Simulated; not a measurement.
Method: DFT PBE, scalar-relativistic, plane waves, PAW. Settings: cutoff 420 eV, Γ-centred meshes spaced at most about 0.3 Å⁻¹, and about 0.25 Å⁻¹ or finer for metals (2π included), Gaussian smearing. No spin polarisation.

All energies are static (0 K, no zero-point motion).

Compare these two cells of Ti2TeAs2, each relaxed at this level.

A.

Space group P3m1 (No. 156). a = 3.665 Å, b = 3.665 Å, c = 9.326 Å, α = 90.00°, β = 90.00°, γ = 120.00°
```
atom  site  symmetry       x       y       z
  Ti    1c       3m.  0.6667  0.3333  0.6461
  Ti    1b       3m.  0.3333  0.6667  0.9730
  Te    1a       3m.  0.0000  0.0000  0.4490
  As    1a       3m.  0.0000  0.0000  0.8068
  As    1c       3m.  0.6667  0.3333  0.1251
```

B.

Space group P3m1 (No. 156). a = 3.788 Å, b = 3.788 Å, c = 8.787 Å, α = 90.00°, β = 90.00°, γ = 120.00°
```json
{"atom": "Ti", "site": "1c", "symmetry": "3m.", "x": "0.6667", "y": "0.3333", "z": "0.8001"}
{"atom": "Ti", "site": "1b", "symmetry": "3m.", "x": "0.3333", "y": "0.6667", "z": "0.4816"}
{"atom": "Te", "site": "1a", "symmetry": "3m.", "x": "0.0000", "y": "0.0000", "z": "0.2823"}
{"atom": "As", "site": "1a", "symmetry": "3m.", "x": "0.0000", "y": "0.0000", "z": "0.6397"}
{"atom": "As", "site": "1a", "symmetry": "3m.", "x": "0.0000", "y": "0.0000", "z": "0.9579"}
```

Task: Which form is favoured at zero pressure, and by what margin per atom?

Result: B is lower, by 24 meV/atom. A has space group P3m1 (No. 156), 21.7 Å³/atom and no gap on its mesh; B has space group P3m1 (No. 156), 21.8 Å³/atom and no gap. In A, around Ti on its first site lie 3 As at 2.59 Å and 3 Te at 2.80 Å; Te is surrounded by 3 Ti at 2.80 Å, 1 As at 3.34 Å, 6 Te at 3.67 Å and 3 As at 3.69 Å; As on its first site has 6 Ti at 2.59–2.62 Å and 1 Te at 3.34 Å; 2 more sites not described. In B, Ti on its first site has 6 As at 2.59–2.60 Å; Te has 3 Ti at 2.80 Å, 1 As at 2.85 Å and 1 As at 3.14 Å; As on its first site is surrounded by 6 Ti at 2.59–2.60 Å, 1 As at 2.80 Å and 1 Te at 3.14 Å; 2 more sites not described. Both come from invented guesses. The lowest form computed isn't among them: it has space group R3m (No. 160), 21.0 Å³/atom and lies 59 meV/atom below the best shown.

The k mesh leaves some 4 meV/atom of noise in the energy of each metallic cell. No dispersion correction is applied, so the spacing and binding between layers, chains or molecules are poorly described (P3m1 at 21.7 Å³/atom), and this can change margins and order among such cells. Spin–orbit coupling, which can matter for Te, is left out. Cells relaxed within their symmetry can be saddle points. Some candidate types were left out of the draw beforehand, so a known form may be missing.
